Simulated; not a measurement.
# Formation energy of WC-type BaO

Computed with an electronic-structure code (plane waves, PAW, 420 eV cutoff): PBE, scalar-relativistic, no spin polarisation, 10×10×10 k-mesh, Gaussian smearing of 0.05 eV; PAW files: the program's generated set soft_2.

This is a trial structure: the heavier alkaline earths' oxides and chalcogenides take the rock-salt structure.

Symmetry: P-6m2, No. 187, hexagonal system. Conventional cell: a = 3.759 Å, b = 3.759 Å, c = 3.416 Å, α = 90.00°, β = 90.00°, γ = 120.00°. Ba (site symmetry -6m2) has 6 O at 2.76 Å as nearest neighbours. O (site symmetry -6m2) has 6 Ba at 2.76 Å as nearest neighbours. (Neighbours are counted to 15 % beyond the shortest distance.)

The elements were computed in their standard states (gases as isolated molecules) with the same datasets, cutoff and functional. Absolute energies hang on the potentials; compare differences alone.

Energy of the relaxed cell (2 atoms, smearing extrapolated to zero): -6519.293 eV. Elements, in eV/atom: Ba -5949.540, O -564.968.

Q: What is the formation energy?

A: [-6519.293 − (1 × -5949.540 + 1 × -564.968)] / 2 = -2.39 eV/atom, or -231 kJ per mole of atoms.

The value is for 0 K, without zero-point energy and without any correction for the binding of gas molecules. Uncorrected semilocal values for oxides, chalcogenides and halides often miss by tenths of an eV an atom. A negative value shows stability against the elements alone, not against other compounds or structures.

Bader charges against formal ones: Ba +1.42 (+2), O −1.42 (−2). The cations give up 71 % of the formal charge; Bader charges stay under formal ones because the anions' density reaches into the cations' basins.

Formal charges Ba²⁺, O²⁻ balance and leave closed shells on every ion, so a band insulator is expected, and the gap is 2.18 eV.

Kohn–Sham gaps of semilocal functionals lie under measured ones, often by a third or more. For elements this heavy, spin–orbit coupling would shift levels and gaps; it isn't included here.

The PBE single point behind this (2 atoms in its input) took 13 s (wall time) on 2 threads of Arm Neoverse V2, with a peak memory of 0.37 GiB. Launch command: `dft run input.yaml --threads 2 --pin off --max-ram 2662MiB --backend cpu --events-out ev --progress --plain --runs-dir out`. The host was shared, and the program was a development build.
